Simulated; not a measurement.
# Gradients around a point defect in CaF2 with a Ca vacancy

Defect: a Ca vacancy, cell charge -2, 23 atoms; a supercell of CaF2 (fluorite type, Fm-3m) built from a diffraction structure from the COD, with the ions relaxed around the defect (PBE).

```cif
data_Ca7F16
_symmetry_space_group_name_H-M 'Fm-3m'
_symmetry_Int_Tables_number 225
_cell_length_a 10.9240
_cell_length_b 10.9240
_cell_length_c 10.9240
_cell_angle_alpha 90.000
_cell_angle_beta 90.000
_cell_angle_gamma 90.000
loop_
_atom_site_label
_atom_site_type_symbol
_atom_site_symmetry_multiplicity
_atom_site_Wyckoff_symbol
_atom_site_fract_x
_atom_site_fract_y
_atom_site_fract_z
Ca1 Ca 24 d 0.2500 0.2500 0.0000
Ca7 Ca 4 b 0.5000 0.5000 0.5000
F8 F 32 f 0.1362 0.1362 0.1362
F11 F 32 f 0.6213 0.3787 0.3787
```

One atom of each set is listed; the run and its k-mesh use a cell of 23 atoms with edges of 7.72, 7.72, 7.72 Å.

The vacancy sits at fractional position (0.0000, 0.0000, 0.0000).

All values are calculated (DFT, r2SCAN, plane waves and PAW, scalar-relativistic, 500 eV cutoff, Γ-centred 3×3×3 k-points, Fermi–Dirac smearing 0.01 eV, cell charge -2), not measured.

V_zz is the principal component of the electric field gradient with the largest magnitude, η = (V_xx − V_yy)/V_zz and C_Q = eQV_zz/h.

Moments used: Q(43Ca) = -40.80 mb. A dash for C_Q marks nuclei without such a moment.

Task: What gradients do the nuclei at and around the defect feel?

Result: The run is not spin-polarised.

```json
{"site": "F8", "atoms alike": "8", "distance (Å)": "2.58", "V_zz (10²¹ V/m²)": "-1.98", "η": "0.00", "C_Q (MHz)": "–"}
{"site": "Ca1", "atoms alike": "6", "distance (Å)": "3.86", "V_zz (10²¹ V/m²)": "1.92", "η": "0.34", "C_Q (MHz)": "-1.89"}
{"site": "F11", "atoms alike": "8", "distance (Å)": "4.54", "V_zz (10²¹ V/m²)": "-0.76", "η": "0.00", "C_Q (MHz)": "–"}
{"site": "Ca7", "atoms alike": "1", "distance (Å)": "5.46", "V_zz (10²¹ V/m²)": "0.00", "η": "–", "C_Q (MHz)": "0"}
```

In the pure host every site is cubic and has no gradient, so all of these come from the defect and its images.

The defect repeats with the cell of 23 atoms, so it feels its images. Ca1, F11 and Ca7 lie about as near to a second image as to the first, so V_zz and η there (zeros too) aren't those beside a lone defect. A uniform background compensates the cell's charge.

Timing: the run behind this (23 atoms in its input) took 37 s of wall time on one thread of Arm Neoverse V1. Command: `dft run input.yaml --threads 1 --pin off --max-ram 2560MiB --backend cpu --events-out ev --progress --plain --runs-dir out`. The machine was shared, and the program was a development build.
